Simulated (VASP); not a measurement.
The system is ZrH.

```
CELL_PARAMETERS angstrom
2.41068 0.00000 0.00000
0.00000 3.16924 0.00000
0.00000 0.00000 3.63779
ATOMIC_POSITIONS crystal
Zr 0.50000 0.00000 0.00000
H 0.50000 0.00000 0.50000
```

The cell was built by a generator and needn't be a form met in nature.

* Program: VASP 6.6.1
* Task: relaxation of cell and atoms
* Functional: PBE
* Potentials or basis: VASP PAW PBE potentials, release 64 (Zr_sv, H)
* Cutoff: 520 eV
* k mesh: 8 × 7 × 6
* Occupations: gaussian, width 0.15 eV
* Spin: no spin polarisation

At the start: pressure 22.8 GPa; volume 13.90 Å³/atom.

**Question.** How do energy, volume and symmetry change on relaxing?

**Answer.** Over 9 steps the energy falls by 397.1 meV/atom and the volume is 16.89 Å³/atom (+21.5 %); space group P4/mmm (No. 123, to 0.05 Å).

The path:
```tsv
step	energy change (eV)	largest force (eV/Å)	pressure (GPa)	volume (Å³)
1	0.0000	0.0000	22.79	27.79
2	-0.7328	0.0000	-3.43	36.26
3	-0.7379	0.0000	-2.63	35.47
4	-0.7782	0.0000	-0.39	34.41
5	-0.7805	0.0000	0.42	33.98
6	-0.7928	0.0000	0.27	33.82
7	-0.7931	0.0000	0.36	33.68
8	-0.7943	0.0000	0.41	33.73
9	-0.7941	0.0000	0.36	33.78
```

Final structure:
```xyz
2
Lattice="2.9476 0.0000 0.0000 0.0000 2.9829 0.0000 0.0000 0.0000 3.8418" Properties=species:S:1:pos:R:3 pbc="T T T"
Zr    1.4738    0.0000    0.0000
H     1.4738    0.0000    1.9209
```

Caveat: the volume moved by over 15 % at a fixed basis, so the end points are rough.

The PBE cell relaxation behind this (2 atoms in its input) took 25 s of wall time on one MPI rank of Intel Xeon 6975P-C (Granite Rapids). Launch command: `mpirun -np 1 vasp_std > vasp.out`. The host was shared, so the time is rough.
